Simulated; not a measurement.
# Metal on semiconductor: Si/SnSe2/Ca

Wanted: barrier heights, local density of states and T(E) for Si/SnSe2/Ca. The semiconductor is Si diamond(111), undoped, with its far face capped by hydrogen, and the metal is Ca fcc(111), with SnSe2 1T layers between them (two layers in the relaxed core). After relaxation the nearest pair at the metal is Ca–Se at 2.76 Å, along the normal. The common net has a side of 3.84 Å, which strains the semiconductor by -0.7 %, the layer between by +0.0 % and the metal by -1.6 %, against typed lattice constants near PBE's. The first steps treat the bulk crystals alone.

Method: PBE+D3(BJ) DFT, plane waves, PAW files, in the first sound run; inputs show where later runs differ.

**1. The starting structure**

It takes space group R-3m (No. 166, trigonal). Conventional cell: a = 3.840 Å, b = 3.840 Å, c = 9.522 Å, α = 90.00°, β = 90.00°, γ = 120.00°. Nearest to Si lie 4 Si at 2.35 to 2.38 Å.

**2. The strained electrode, 6 atoms, electrode Si diamond(111)**

The electrode is held to the junction's net and relaxed along the normal; its spacing is used for the ideal lead layers.

The input, input.yaml:

```yaml
crystal:
  lattice:
    - [3.84, 0.0, 0.0]
    - [-1.92, 3.3255375505, 0.0]
    - [0.0, 0.0, 9.522112031]
  atoms:
    - { symbol: Si, position: [0.0, 0.0, 0.0] }
    - { symbol: Si, position: [0.0, 0.0, 0.25] }
    - { symbol: Si, position: [0.3333333333, 0.6666666667, 0.3333333333] }
    - { symbol: Si, position: [0.3333333333, 0.6666666667, 0.5833333333] }
    - { symbol: Si, position: [0.6666666667, 0.3333333333, 0.6666666667] }
    - { symbol: Si, position: [0.6666666667, 0.3333333333, 0.9166666667] }
kpoints:
  mp_grid: { grid: [12, 12, 3] }
scf:
  occupations: { method: fermi_dirac, width: 0.1 }
  max_iter: 150
hamiltonian:
  xc: pbe
  dispersion: d3bj
relax:
  f_tol: 0.01
  max_steps: 40
  cell: { fix: [a, b, angles] }
```

The run is started by

```bash
> dft run input.yaml --threads 4 --pin off --max-ram 16384MiB --backend cpu --events-out ev --progress --plain --runs-dir out
```

Numbers of over 12 decimals in the logs are rounded to 6 here.

Log:

```text
Engine: dft, aarch64-unknown-linux-gnu
Pseudopotentials: kind: paw
Pseudopotential: Si, paw, valence charge 4, recommended cutoff 420 eV (normal), Si.paw
Functional definition: PBE
  parameter kappa = 0.804
  parameter beta = 0.066725
  exchange = pbe_x(kappa = kappa, mu = beta*pi^2/3)
  correlation = pbe_c(beta = beta)
Crystal: 6 atoms, lattice volume = 121.598 Å³
Basis set: ecut = 420 eV, 2359 PW (Γ), exchange–correlation on 54×54×128 points (8 copies of the dense FFT grid, shifted against one another)
Bands: 18, of which v1, the nominal top of the filled ones, is band 12 counted from 1 (11 counted from 0)
Symmetry: 36 space group operations
Space group: R-3m (ITA 166), of the structure as read, at distance tolerance 5.0e-5 Å
k-points: 50 of 432
Non-local potential: Si, projectors of the file, l = 0: 2, l = 1: 2, l = 2: 2
PAW form: soft (Blöchl's): semilocal exchange-correlation on the pseudo side does not see the compensation charge
PAW one-centre angular grid: Si, 110 points (default); XC on 64 Gauss nodes
Initial density: superposition of atomic densities (neutral atoms: chi_scale 0, normalization atom), corrected by the library's trained network
Initial wavefunctions: pseudopotential atomic-orbital guess
Functional: x = pbe(κ = 0.804, μ = 0.219515), c = pbe(β = 0.066725)
SCF iter   1: F=—  HF=-3816.712209 eV  |F-HF|=—  |Δ(HF+E_count)|=         —  Δρ=1.21e-3  dr2=1.07e-3  ethr=1.77e-3  ⟨swp⟩=6.6  Hψ=5628  notcnv=0
preconditioner: auto → Resta (q_TF=auto, 2.082 Å⁻¹)  ε∞=5.4  [insulator: Δε(μ)=0.678 eV  Ē_g=7.863 eV  σ=0.100 eV  W_gap=0.93  n_scr=24 (ndim 8)  ℏωp=16.5 eV  f_vac=0.000  D(μ)=0.04/eV (n_scr^D=0)  ε∞_Penn≈5.4]
SCF iter   2: F=—  HF=-3816.713128 eV  |F-HF|=—  |Δ(HF+E_count)|=   9.20e-4  Δρ=6.53e-4  dr2=3.26e-4  ethr=4.47e-6  ⟨swp⟩=2.2  Hψ=1804  notcnv=0
SCF iter   3: F=—  HF=-3816.713293 eV  |F-HF|=—  |Δ(HF+E_count)|=   1.64e-4  Δρ=7.61e-5  dr2=8.09e-6  ethr=1.36e-6  ⟨swp⟩=2.0  Hψ=1500  notcnv=0
SCF iter   4: F=—  HF=-3816.713299 eV  |F-HF|=—  |Δ(HF+E_count)|=   5.86e-6  Δρ=2.06e-5  dr2=9.05e-7  ethr=3.37e-8  ⟨swp⟩=2.0  Hψ=1497  notcnv=0
iter 5 did not close the SCF: its close was put off for the readings that it lacked (scf_convergence_deferred on its scf_iter line)
SCF iter   5: F=-3816.713299 eV  HF=-3816.713299 eV  |F-HF|=2.29e-8  |Δ(HF+E_count)|=   5.80e-7  Δρ=4.09e-6  dr2=1.22e-8  ethr=3.77e-9  ⟨swp⟩=2.0  Hψ=1488  notcnv=0
SCF iter   6: F=-3816.713299 eV  HF=-3816.713299 eV  |F-HF|=8.82e-11  |Δ(HF+E_count)|=   2.68e-8  Δρ=1.40e-6  dr2=1.58e-9  ethr=5.09e-11  ⟨swp⟩=2.0  Hψ=3055  notcnv=0
SCF 1 converged in 6 iterations: F = -3816.713299 eV  dr2 = 1.58e-9
  greatest PAW one-centre occupation: 0.634 electrons in one spin orbital (limit 2), on the Si atom at site 5 (counted from 0), in its partial waves of l = 0
relax step   1: F+E_penalty+E_count = -3816.71329939 eV  Δ(F+E_penalty+E_count) = +0.000e0 eV  max|allowed force component| = 1.276e-1 eV/Å  Δτ_max = 0.0000 Å  P = -1.505 GPa  Ω = 121.598 Å³  fix = [a, b, alpha, beta, gamma]  reactions: a -0.683, b -0.683 GPa  (6 SCF iters, dr2 threshold 1.00e-7 eV, accepted)
Crystal: 6 atoms, lattice volume = 119.918 Å³
Basis set: ecut = 420 eV, 2287 PW (Γ), exchange–correlation on 54×54×128 points (8 copies of the dense FFT grid, shifted against one another)
Initial density: handed on by an earlier stage of this run
Initial wavefunctions: those handed on with the density
iter 1 solved again at ethr=9.76e-6 eV; its pass at ethr=3.10e-3 eV (dr2=2.34e-3 eV) is discarded
SCF iter   1: F=—  HF=-3816.731176 eV  |F-HF|=—  |Δ(HF+E_count)|=         —  Δρ=1.32e-3  dr2=3.01e-3  ethr=9.76e-6  ⟨swp⟩=2.4  Hψ=5892  notcnv=0
preconditioner: auto → Resta (q_TF=auto, 2.087 Å⁻¹)  ε∞=5.4  [insulator: Δε(μ)=0.675 eV  Ē_g=7.916 eV  σ=0.100 eV  W_gap=0.92  n_scr=24 (ndim 8)  ℏωp=16.6 eV  f_vac=0.000  D(μ)=0.05/eV (n_scr^D=0)  ε∞_Penn≈5.4]
SCF iter   2: F=—  HF=-3816.730374 eV  |F-HF|=—  |Δ(HF+E_count)|=   8.02e-4  Δρ=7.22e-4  dr2=9.32e-4  ethr=9.76e-6  ⟨swp⟩=1.7  Hψ=1218  notcnv=0
SCF iter   3: F=—  HF=-3816.730094 eV  |F-HF|=—  |Δ(HF+E_count)|=   2.80e-4  Δρ=8.15e-5  dr2=1.07e-5  ethr=3.88e-6  ⟨swp⟩=2.4  Hψ=1422  notcnv=0
SCF iter   4: F=—  HF=-3816.730107 eV  |F-HF|=—  |Δ(HF+E_count)|=   1.22e-5  Δρ=1.13e-5  dr2=1.70e-7  ethr=2.50e-9  ⟨swp⟩=3.3  Hψ=3795  notcnv=0
SCF iter   5: F=-3816.730107 eV  HF=-3816.730107 eV  |F-HF|=1.95e-8  |Δ(HF+E_count)|=   2.86e-7  Δρ=2.80e-6  dr2=6.76e-9  ethr=7.07e-10  ⟨swp⟩=2.0  Hψ=3200  notcnv=0
SCF 2 converged in 5 iterations: F = -3816.730107 eV  dr2 = 6.76e-9
relax step   2: F+E_penalty+E_count = -3816.73010682 eV  Δ(F+E_penalty+E_count) = -1.681e-2 eV  max|allowed force component| = 8.253e-2 eV/Å  Δτ_max = 0.0039 Å  P = -0.310 GPa  Ω = 119.918 Å³  energy of the carried Pulay correction = +2.347e-4 eV  fix = [a, b, alpha, beta, gamma]  reactions: a -0.244, b -0.244 GPa  (5 SCF iters, dr2 threshold 6.00e-7 eV, accepted)
Crystal: 6 atoms, lattice volume = 119.797 Å³
iter 1 solved again at ethr=1.83e-7 eV; its pass at ethr=3.10e-3 eV (dr2=4.39e-5 eV) is discarded
SCF iter   1: F=—  HF=-3816.730951 eV  |F-HF|=—  |Δ(HF+E_count)|=         —  Δρ=2.51e-4  dr2=6.48e-5  ethr=1.83e-7  ⟨swp⟩=2.7  Hψ=5880  notcnv=0
preconditioner: auto → Resta (q_TF=auto, 2.087 Å⁻¹)  ε∞=5.4  [insulator: Δε(μ)=0.674 eV  Ē_g=7.917 eV  σ=0.100 eV  W_gap=0.92  n_scr=24 (ndim 8)  ℏωp=16.6 eV  f_vac=0.000  D(μ)=0.05/eV (n_scr^D=0)  ε∞_Penn≈5.4]
SCF iter   2: F=—  HF=-3816.730938 eV  |F-HF|=—  |Δ(HF+E_count)|=   1.23e-5  Δρ=1.37e-4  dr2=1.87e-5  ethr=1.83e-7  ⟨swp⟩=1.8  Hψ=1295  notcnv=0
SCF iter   3: F=-3816.730935 eV  HF=-3816.730935 eV  |F-HF|=6.79e-8  |Δ(HF+E_count)|=   3.58e-6  Δρ=1.01e-5  dr2=1.58e-7  ethr=2.03e-9  ⟨swp⟩=3.4  Hψ=3823  notcnv=0
SCF 3 converged in 3 iterations: F = -3816.730935 eV  dr2 = 1.58e-7
relax step   3: F+E_penalty+E_count = -3816.73093496 eV  Δ(F+E_penalty+E_count) = -8.281e-4 eV  max|allowed force component| = 4.788e-3 eV/Å  Δτ_max = 0.0025 Å  P = -0.219 GPa  Ω = 119.797 Å³  energy of the carried Pulay correction = +2.517e-4 eV  fix = [a, b, alpha, beta, gamma]  reactions: a -0.339, b -0.339 GPa  (3 SCF iters, dr2 threshold 4.86e-7 eV, accepted)
Initial wavefunctions: pseudopotential atomic-orbital guess (no wavefunctions were taken with the density)
iter 1 solved again at ethr=4.97e-8 eV; its pass at ethr=3.10e-3 eV (dr2=1.19e-5 eV) is discarded
SCF iter   1: F=—  HF=-3816.730719 eV  |F-HF|=—  |Δ(HF+E_count)|=         —  Δρ=1.47e-5  dr2=1.63e-7  ethr=4.97e-8  ⟨swp⟩=3.2  Hψ=8295  notcnv=0
preconditioner: auto → Resta (q_TF=auto, 2.087 Å⁻¹)  ε∞=5.4  [insulator: Δε(μ)=0.670 eV  Ē_g=7.917 eV  σ=0.100 eV  W_gap=0.92  n_scr=24 (ndim 8)  ℏωp=16.6 eV  f_vac=0.000  D(μ)=0.05/eV (n_scr^D=0)  ε∞_Penn≈5.4]
SCF iter   2: F=—  HF=-3816.730720 eV  |F-HF|=—  |Δ(HF+E_count)|=   8.86e-7  Δρ=8.50e-6  dr2=6.96e-8  ethr=6.80e-10  ⟨swp⟩=2.4  Hψ=1490  notcnv=0
SCF iter   3: F=—  HF=-3816.730720 eV  |F-HF|=—  |Δ(HF+E_count)|=   1.17e-7  Δρ=1.29e-6  dr2=1.02e-9  ethr=2.90e-10  ⟨swp⟩=2.0  Hψ=1491  notcnv=0
SCF iter   4: F=—  HF=-3816.730720 eV  |F-HF|=—  |Δ(HF+E_count)|=   3.00e-9  Δρ=3.69e-7  dr2=1.12e-10  ethr=4.24e-12  ⟨swp⟩=2.0  Hψ=1460  notcnv=0
SCF iter   5: F=-3816.730720 eV  HF=-3816.730720 eV  |F-HF|=3.64e-12  |Δ(HF+E_count)|=  3.12e-10  Δρ=5.25e-8  dr2=2.27e-12  ethr=1.00e-12  ⟨swp⟩=4.1  Hψ=2916  notcnv=0
SCF 4 converged in 5 iterations: F = -3816.730720 eV  dr2 = 2.27e-12
relax step   4: F+E_penalty+E_count = -3816.73071993 eV  Δ(F+E_penalty+E_count) = +2.150e-4 eV  max|allowed force component| = 4.797e-3 eV/Å  Δτ_max = 0.0000 Å  P = -0.222 GPa  Ω = 119.797 Å³  fix = [a, b, alpha, beta, gamma]  reactions: a -0.341, b -0.341 GPa  stress off target by 1.51e-2 GPa on what of the cell is left free  SCF on the basis re-selected at this cell (its energy is not comparable with the rows above)  (5 SCF iters)
basis re-selected at this cell: Δ(F+E_penalty+E_count) = +2.150e-4 eV, ΔP = -0.004 GPa vs the last step (what re-selecting the basis moved, of the pressure what is left beyond the Pulay correction that the steps carried, after the strain that the cell walked since its last selection, with what the two solves' SCF thresholds leave and, on support functions, any second-order correction that the steps lacked; it is no m [...]
SCF converged after 5 iterations
Free energy (F): -3816.730720 eV
Harris-Foulkes:  -3816.730720 eV  (|F-HF|=3.64e-12)
Internal energy: -3816.728101 eV  (E = F + TS)
E sigma→0 (E₀):  -3816.729410 eV
Entropy (-TS):   -0.002619 eV (-0.437 meV/atom)
Fermi energy:    6.556133 eV
--- Per-component energies (eV) ---
  E_band       = 28.460485
  E_kinetic    = 242.799475
  E_local      = -163.947612  (includes V_loc(G=0)·N_el)
  E_nonlocal   = 156.192844
  E_hartree    = 44.630922
  E_xc         = -331.430305
  E_vxc        = -280.853195  (∫ρ·V_xc dr)
  E_paw        = -3076.865197  (= ΣΔE_a)
  E_vpaw       = -14.992899  (= ΣTr[D̂ρ^β])
  E_aug_tail   = 0.000036  (compensation charges beyond the density's cutoff)
  E_ewald      = -686.217801
  E_disp       = -1.890463  (pairwise vdW)
  E_smearing   = -0.002619  (= −TS)
  E_closure    = 0.000000  (closes the sum)
  Σ components = -3816.730720   (vs F -3816.730720, Δ=0.00e0)
--- Forces (eV/Å), atoms counted from 1 ---
  atom   1  Si     0.00000000     0.00000000     0.00479718
  atom   2  Si     0.00000000    -0.00000000    -0.00479718
  atom   3  Si     0.00000000     0.00000000     0.00479718
  atom   4  Si     0.00000000    -0.00000000    -0.00479718
  atom   5  Si    -0.00000000     0.00000000     0.00479718
  atom   6  Si     0.00000000    -0.00000000    -0.00479718
  max |Σ_I F_I| component: 4.93e-17 eV/Å
--- Stress (GPa, compression-positive) ---
       -0.340967       0.000000      -0.000000
       -0.000000      -0.340967       0.000000
        0.000000       0.000000       0.015068
  P = ⅓ Tr σ = -0.2223 GPa (-2.223 kbar)
--- Relaxed structure (3 steps of the walk, 3 accepted, 1 SCFs on fresh bases) ---
  F+E_penalty+E_count = -3816.73071993 eV   max|allowed force component| = 4.797e-3 eV/Å   (the final SCF, on the basis selected at the relaxed cell)
  cell:  # Å, volume = 119.7974 Å³
    - [3.840000, 0, 0]
    - [-1.920000, 3.325538, 0]
    - [0, 0, 9.381112]
  atoms:
    - { symbol: Si, position: [0, 0, -0.000142943] }
    - { symbol: Si, position: [0, 0, 0.250143] }
    - { symbol: Si, position: [0.333333, 0.666667, 0.333190] }
    - { symbol: Si, position: [0.333333, 0.666667, 0.583476] }
    - { symbol: Si, position: [0.666667, 0.333333, 0.666524] }
    - { symbol: Si, position: [0.666667, 0.333333, 0.916810] }
```

It took 5.1 s on 4 threads of Arm Neoverse V2, shared host; peak memory 0.45 GiB; 18 s of CPU time.

Relaxation path:

```csv
step,energy less that of the first step (eV),largest force component (eV/Å),pressure (GPa),volume (Å³)
1,0.0000,0.1276,-1.50,121.60
2,-0.0168,0.0825,-0.31,119.92
3,-0.0176,0.0048,-0.22,119.80
4*,-0.0174,0.0048,-0.22,119.80
```

Relaxation steps marked * repeat the geometry before them on a plane-wave basis chosen anew for their cell, so energy and pressure can jump there.

The run keeps the 36 symmetry operations that it works with, so distortions that break them were not tested.

```csv
"conventional cell, symmetrised",before,after,change
a (Å),3.840,3.840,-0.0 %
b (Å),3.840,3.840,-0.0 %
c (Å),9.522,9.381,-1.5 %
volume (Å³/atom),20.27,19.97,-1.5 %
```

Final coordinates:

```xyz
6
Lattice="3.8400 0.0000 0.0000 -1.9200 3.3255 0.0000 0.0000 0.0000 9.3811" Properties=species:S:1:pos:R:3 pbc="T T T"
Si    0.0000    0.0000   -0.0013
Si    0.0000    0.0000    2.3466
Si    0.0000    2.2170    3.1257
Si    0.0000    2.2170    5.4737
Si    1.9200    1.1085    6.2527
Si    1.9200    1.1085    8.6007
```

This step gave:

| Property | Result |
| --- | --- |
| free energy | -3816.7307 eV |
| Fermi energy | 6.556 eV |
| pressure | -0.2223 GPa |

The relaxation ends with a largest force component of 0.0048 eV/Å.

**3. Layer spacing of the electrode, 3 atoms, electrode Ca fcc(111)**

System of this step: Ca. Symmetry: R-3m, No. 166, trigonal system. The conventional cell has a = 3.840 Å, b = 3.840 Å, c = 9.669 Å, α = 90.00°, β = 90.00°, γ = 120.00°. Ca has 12 Ca at 3.84 to 3.91 Å nearest.

The electrode is held to the junction's net and relaxed along the normal; its spacing is used for the ideal lead layers.

input.yaml, the sections that differ from step 2:

```yaml
crystal:
  lattice:
    - [3.84, 0.0, 0.0]
    - [-1.92, 3.3255375505, 0.0]
    - [0.0, 0.0, 9.6693363496]
  atoms:
    - { symbol: Ca, position: [0.0, 0.0, 0.0] }
    - { symbol: Ca, position: [0.3333333333, 0.6666666667, 0.3333333333] }
    - { symbol: Ca, position: [0.6666666667, 0.3333333333, 0.6666666667] }
# kpoints, scf, hamiltonian, relax: as in step 2
```

Log:

```text
[...]
Crystal: 3 atoms, lattice volume = 123.478 Å³
Basis set: ecut = 420 eV, 2433 PW (Γ), exchange–correlation on 54×54×144 points (8 copies of the dense FFT grid, shifted against one another)
Bands: 19, of which v1, the nominal top of the filled ones, is band 15 counted from 1 (14 counted from 0)
Symmetry: 36 space group operations
[...]
k-points: 50 of 432
[...]
SCF iter   1: F=—  HF=-5451.337122 eV  |F-HF|=—  |Δ(HF+E_count)|=         —  Δρ=7.60e-4  dr2=6.78e-4  ethr=1.77e-3  ⟨swp⟩=8.4  Hψ=11330  notcnv=0
automatic band count: the SCF goes on with 23 bands, as 19 were too few: the levels above may hold too much charge
[...]
SCF iter   2: F=—  HF=-5451.338368 eV  |F-HF|=—  |Δ(HF+E_count)|=   1.25e-3  Δρ=4.15e-4  dr2=1.80e-4  ethr=2.26e-6  ⟨swp⟩=2.7  Hψ=2364  notcnv=0
[...]
SCF iter   6: F=-5451.338589 eV  HF=-5451.338589 eV  |F-HF|=2.70e-9  |Δ(HF+E_count)|=   1.02e-9  Δρ=3.03e-6  dr2=2.10e-8  ethr=3.33e-10  ⟨swp⟩=4.0  Hψ=3052  notcnv=0
SCF 1 converged in 6 iterations: F = -5451.338589 eV  dr2 = 2.10e-8
[...]
relax step   1: F+E_penalty+E_count = -5451.33858895 eV  Δ(F+E_penalty+E_count) = +0.000e0 eV  max|allowed force component| = 2.073e-25 eV/Å  Δτ_max = 0.0000 Å  P = -0.436 GPa  Ω = 123.478 Å³  fix = [a, b, alpha, beta, gamma]  reactions: a -0.070, b -0.070 GPa  (6 SCF iters, dr2 threshold 1.00e-7 eV, accepted)
Crystal: 3 atoms, lattice volume = 121.761 Å³
Basis set: ecut = 420 eV, 2383 PW (Γ), exchange–correlation on 54×54×144 points (8 copies of the dense FFT grid, shifted against one another)
Bands: 23, of which v1, the nominal top of the filled ones, is band 15 counted from 1 (14 counted from 0)
[...]
SCF iter   4: F=-5451.348345 eV  HF=-5451.348345 eV  |F-HF|=2.09e-8  |Δ(HF+E_count)|=   7.09e-9  Δρ=8.75e-6  dr2=1.26e-7  ethr=1.00e-9  ⟨swp⟩=4.0  Hψ=3422  notcnv=0
SCF 2 converged in 4 iterations: F = -5451.348345 eV  dr2 = 1.26e-7
relax step   2: F+E_penalty+E_count = -5451.34834537 eV  Δ(F+E_penalty+E_count) = -9.756e-3 eV  max|allowed force component| = 1.065e-26 eV/Å  Δτ_max = 0.0000 Å  P = -0.199 GPa  Ω = 121.761 Å³  energy of the carried Pulay correction = +6.845e-5 eV  fix = [a, b, alpha, beta, gamma]  reactions: a +0.017, b +0.017 GPa  (4 SCF iters, dr2 threshold 3.00e-7 eV, accepted)
Crystal: 3 atoms, lattice volume = 119.725 Å³
Basis set: ecut = 420 eV, 2287 PW (Γ), exchange–correlation on 54×54×144 points (8 copies of the dense FFT grid, shifted against one another)
[...]
SCF iter   4: F=-5451.352122 eV  HF=-5451.352122 eV  |F-HF|=3.63e-8  |Δ(HF+E_count)|=   9.57e-8  Δρ=1.08e-5  dr2=1.78e-7  ethr=1.00e-9  ⟨swp⟩=3.0  Hψ=3895  notcnv=0
SCF 3 converged in 4 iterations: F = -5451.352122 eV  dr2 = 1.78e-7
relax step   3: F+E_penalty+E_count = -5451.35212176 eV  Δ(F+E_penalty+E_count) = -3.776e-3 eV  max|allowed force component| = 4.716e-27 eV/Å  Δτ_max = 0.0000 Å  P = +0.107 GPa  Ω = 119.725 Å³  energy of the carried Pulay correction = +1.508e-4 eV  fix = [a, b, alpha, beta, gamma]  reactions: a +0.129, b +0.129 GPa  (4 SCF iters, dr2 threshold 3.00e-7 eV, accepted)
[...]
relax step   4: F+E_penalty+E_count = -5451.35215017 eV  Δ(F+E_penalty+E_count) = -2.840e-5 eV  max|allowed force component| = 5.611e-27 eV/Å  Δτ_max = 0.0000 Å  P = +0.081 GPa  Ω = 119.893 Å³  energy of the carried Pulay correction = +1.440e-4 eV  fix = [a, b, alpha, beta, gamma]  reactions: a +0.120, b +0.120 GPa  (4 SCF iters, dr2 threshold 1.01e-8 eV, accepted)
Basis set: ecut = 420 eV, 2287 PW (Γ), exchange–correlation on 54×54×128 points (8 copies of the dense FFT grid, shifted against one another)
[...]
SCF iter   5: F=-5451.352012 eV  HF=-5451.352012 eV  |F-HF|=2.73e-12  |Δ(HF+E_count)|=  1.73e-11  Δρ=4.76e-8  dr2=3.07e-12  ethr=1.00e-12  ⟨swp⟩=5.1  Hψ=4004  notcnv=0
SCF 5 converged in 5 iterations: F = -5451.352012 eV  dr2 = 3.07e-12
relax step   5: F+E_penalty+E_count = -5451.35201175 eV  Δ(F+E_penalty+E_count) = +1.384e-4 eV  max|allowed force component| = 5.553e-27 eV/Å  Δτ_max = 0.0000 Å  P = +0.081 GPa  Ω = 119.893 Å³  fix = [a, b, alpha, beta, gamma]  reactions: a +0.120, b +0.120 GPa  stress off target by 3.06e-3 GPa on what of the cell is left free  SCF on the basis re-selected at this cell (its energy is not comparable with the rows above)  (5 SCF iters)
[...]
SCF converged after 5 iterations
Free energy (F): -5451.352012 eV
[...]
Internal energy: -5451.236611 eV  (E = F + TS)
E sigma→0 (E₀):  -5451.294311 eV
Entropy (-TS):   -0.115401 eV (-38.467 meV/atom)
Fermi energy:    5.339086 eV
[...]
--- Stress (GPa, compression-positive) ---
        0.119512       0.000000       0.000000
       -0.000000       0.119512       0.000000
        0.000000       0.000000       0.003062
  P = ⅓ Tr σ = 0.0807 GPa (0.807 kbar)
--- Relaxed structure (4 steps of the walk, 4 accepted, 1 SCFs on fresh bases) ---
[...]
cell:  # Å, volume = 119.8926 Å³
    - [3.840000, 0, 0]
    - [-1.920000, 3.325538, 0]
    - [0, 0, 9.388564]
  atoms:
    - { symbol: Ca, position: [0, 0, 0] }
    - { symbol: Ca, position: [0.333333, 0.666667, 0.333333] }
    - { symbol: Ca, position: [0.666667, 0.333333, 0.666667] }
```

It took 5.5 s on 4 threads; peak memory 0.45 GiB; 21 s of CPU time.

The steps of the relaxation:

```csv
step,energy less that of the first step (eV),largest force component (eV/Å),pressure (GPa),volume (Å³)
1,0.0000,0.0000,-0.44,123.48
2,-0.0098,0.0000,-0.20,121.76
3,-0.0135,0.0000,0.11,119.73
4,-0.0136,0.0000,0.08,119.89
5*,-0.0134,0.0000,0.08,119.89
```

Relaxation steps marked * repeat the geometry before them on a plane-wave basis chosen anew for their cell, so energy and pressure can jump there.

Forces are held to the 36 operations that the run works with; a distortion that breaks them can't arise in this run.

```csv
cell as run,before,after,change
a (Å),3.840,3.840,-0.0 %
b (Å),3.840,3.840,-0.0 %
c (Å),9.669,9.389,-2.9 %
volume (Å³/atom),41.16,39.96,-2.9 %
```

Final coordinates:

```xyz
3
Lattice="3.8400 0.0000 0.0000 -1.9200 3.3255 0.0000 0.0000 0.0000 9.3886" Properties=species:S:1:pos:R:3 pbc="T T T"
Ca    0.0000    0.0000    0.0000
Ca    0.0000    2.2170    3.1295
Ca    1.9200    1.1085    6.2590
```

Numbers from this step:

* free energy: -5451.3520 eV
* Fermi energy: 5.339 eV
* pressure: 0.08070 GPa

[end of part 1 of 4]

[Logs are printed without paths, hosts, clocks, repeated set-up lines and the standing remarks that a program may print on its own settings, such as how far it seeks lower states.]

[Hosts, paths, dates, database ids (printed as entryN), source tags and the programs' standing remarks are cut or masked in the printed files.]
